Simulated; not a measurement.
Level of theory: DFT PBE, scalar-relativistic, plane waves, PAW. Settings: cutoff 420 eV, Γ-centred meshes spaced at most about 0.3 Å⁻¹, and about 0.25 Å⁻¹ or finer for metals (2π included), Gaussian smearing. No spin polarisation.

The zero of energy is the elements' standard structures at the same level (N₂ as a molecule); no fitted shifts are applied.

These are static total energies at zero pressure. The comparison covers the computed candidates alone. Kohn–Sham gaps at this level usually fall short of measured ones.

A search for Al2BN3 gave 11 distinct relaxed structures. Coordination counts N atoms around Al and B (those within 1.25 times the shortest such distance or 1.15 times the sum of covalent radii; a plus sign parts nearer from farther groups). Cells relaxed within their symmetry can be saddle points.

**Question.** What is the best candidate for Al2BN3?

**Answer.** The one with Al and B ordered on zinc blende sites, space group Cm (No. 8), reached from: B/Al ordered on a cell of BN. It has a = 5.071 Å, b = 8.665 Å, c = 3.113 Å, β = 121.6°, 9.7 Å³/atom, a gap of 2.85 eV on the mesh. Al has 4 N at 1.85–1.97 Å; B has 1 N at 1.42 Å and 2 N at 1.53 Å; N on a site of symmetry 1 is surrounded by 1 B at 1.53 Å and 3 Al at 1.90–1.97 Å; N on a site of symmetry m is surrounded by 1 B at 1.42 Å and 2 Al at 1.85 Å. Its energy over the elements is −1.100 eV/atom. It lies below the elements, which doesn't yet make it stable against other compounds or structures. An observed structure of this formula, if there is one, may be missing.

```
CELL_PARAMETERS angstrom
2.53563 -4.33248 0.00000
2.53563 4.33248 0.00000
-1.63210 0.00000 2.65071
ATOMIC_POSITIONS crystal
Al 0.62120 0.95135 0.85845
Al 0.95135 0.62120 0.85845
B 0.34066 0.34066 0.04331
N 0.36900 0.66992 0.12014
N 0.05057 0.05057 0.00760
N 0.66992 0.36900 0.12014
```

**Question.** How much higher is the P4/mmm structure with 9.9 Å³/atom and coordination Al 1+4, B 2 (reached from: Er2Mg3Ru type (P4/mmm))?

**Answer.** 0.89 eV/atom. It has no gap on its mesh.

**Question.** How much higher is the P6_3mc structure with 9.2 Å³/atom and coordination Al 4, B 1+3 (reached from: Al and B ordered on wurtzite sites)?

**Answer.** 99 meV/atom. Its gap on the mesh is 4.32 eV.
